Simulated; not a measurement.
**Sn5H, before and after**

This trial cell of Sn5H was written down by chemical analogy (I4/mmm, No. 139). Its size is a guess.

start:

Space group I4/mmm (No. 139). a = 3.400 Å, b = 3.400 Å, c = 24.400 Å, α = 90.00°, β = 90.00°, γ = 90.00°
```tsv
atom	site	symmetry	x	y	z
Sn	2a	4/mmm	0.0000	0.0000	0.0000
Sn	4e	4mm	0.0000	0.0000	0.4000
Sn	4e	4mm	0.0000	0.0000	0.2000
H	2b	4/mmm	0.5000	0.5000	0.0000
```

The calculation used DFT PBE, scalar-relativistic, plane waves, PAW. Cutoff 420 eV, Gaussian smearing, Γ-centred meshes. Cell and atoms relax first on a coarse mesh, the cell is then made exact in the group found at 0.06 to 0.08 Å, and last on a converged mesh; the steps can't lower the symmetry of their start. No spin polarisation.

end:

Space group I4/mmm (No. 139). a = 3.389 Å, b = 3.389 Å, c = 24.989 Å, α = 90.00°, β = 90.00°, γ = 90.00°
```tsv
atom	site	symmetry	x	y	z
Sn	2a	4/mmm	0.0000	0.0000	0.0000
Sn	4e	4mm	0.0000	0.0000	0.3968
Sn	4e	4mm	0.0000	0.0000	0.2018
H	2b	4/mmm	0.5000	0.5000	0.0000
```

The symmetry stays I4/mmm (No. 139). The volume per atom grows by 1.8 %, from 23.5 to 23.9 Å³. The shortest distance stays 2.40 Å (Sn–H).

For Sn5H, the volume per atom is 23.92 Å³. The density is 6.88 g/cm³, the energy over the elements is +0.22 eV/atom and the gap on the 14×14×14 mesh of the 6-atom cell is 0 eV (a metal).

Energies over the elements count from the elements' standard structures at the same level (H₂ as a molecule), with no fitted energy shifts. The references include grey tin. It can't be a ground state, since the elements alone are lower.

The last run used Gaussian smearing of 0.10 eV. The cell is a metal run without spin; a magnetic state may lie lower. With hydrogen, zero-point motion can shift formation energies by some tens of meV/atom. A structure relaxed within its symmetry needn't be a true minimum. Another cell of the same search, in P-3m1, lies 144 meV/atom lower, so this cell isn't the stable form at this level.

Timing: 3 of the runs behind this (PBE cell relaxation; inputs of 6 to 12 atoms) needed 76 s to 8.3 min of wall time each, on one thread of Arm Neoverse V2. Launch command: `dft run input.yaml --threads 1 --pin off --max-ram 2560MiB --backend cpu --events-out ev --progress --plain --runs-dir out`. The hosts were shared with other jobs. The program was a development build.
